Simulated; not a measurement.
The calculation used DFT PBE, scalar-relativistic, plane waves, PAW. All cells share a 420 eV cutoff and Γ-centred k meshes spaced at most about 0.3 Å⁻¹ (about 0.25 or finer for metals, 2π included). Collinear spin in cells that started with moments and kept them past the coarse steps, no spin elsewhere.

These are static total energies at zero pressure. All come from trial cells, and lower structures may exist.

**Question.** Order these relaxed structures of Sc₂Al by energy, lowest first, with the energy over the lowest of them.
A.

```cif
data_structure
_symmetry_space_group_name_H-M 'P-62m'
_symmetry_Int_Tables_number 189
_cell_length_a 5.6505
_cell_length_b 5.6505
_cell_length_c 4.7556
_cell_angle_alpha 90.000
_cell_angle_beta 90.000
_cell_angle_gamma 120.000
_cell_volume 131.49
loop_
_atom_site_label
_atom_site_type_symbol
_atom_site_symmetry_multiplicity
_atom_site_Wyckoff_symbol
_atom_site_fract_x
_atom_site_fract_y
_atom_site_fract_z
_atom_site_occupancy
Sc1 Sc 1 a 0.00000 0.00000 0.00000 1
Sc2 Sc 3 g 0.37416 0.00000 0.50000 1
Al1 Al 2 c 0.66667 0.33333 0.00000 1
```

B.

```cif
data_structure
_symmetry_space_group_name_H-M 'I4/mmm'
_symmetry_Int_Tables_number 139
_cell_length_a 3.1680
_cell_length_b 3.1680
_cell_length_c 12.7408
_cell_angle_alpha 90.000
_cell_angle_beta 90.000
_cell_angle_gamma 90.000
_cell_volume 127.87
loop_
_atom_site_label
_atom_site_type_symbol
_atom_site_symmetry_multiplicity
_atom_site_Wyckoff_symbol
_atom_site_fract_x
_atom_site_fract_y
_atom_site_fract_z
_atom_site_occupancy
Sc1 Sc 4 e 0.50000 0.50000 0.34569 1
Al1 Al 2 b 0.50000 0.50000 0.00000 1
```

**Answer.** B (0 meV/atom), A (131 meV/atom). Forms: B Sc and Al ordered on fcc sites, I4/mmm, no spin; A Sc and Al ordered on hcp sites, P-62m, moments up to 0.3 μB. Counting all near atoms (those within 1.25 times the shortest distance at each site; a plus sign parts nearer from farther groups; a slash parts the counts of unlike sites): B has Sc 12, Al 12; A has Sc 10+2/12, Al 12.

The magnetic state reached may not be the lowest. Cells relaxed within their symmetry can be saddle points. Some types were kept out of the candidates beforehand, so the set may lack a known form.

Run times: of two of the runs behind this (PBE cell relaxation; inputs of 3 to 6 atoms), the shorter took 2.5 min of wall time and the longer 4.9 min, on one thread of Intel Xeon Platinum 8488C (Sapphire Rapids). Launch command: `dft run input.yaml --threads 1 --pin off --max-ram 2560MiB --backend cpu --events-out ev --progress --plain --runs-dir out`. The hosts were shared, so the times are rough. The program was a development build.
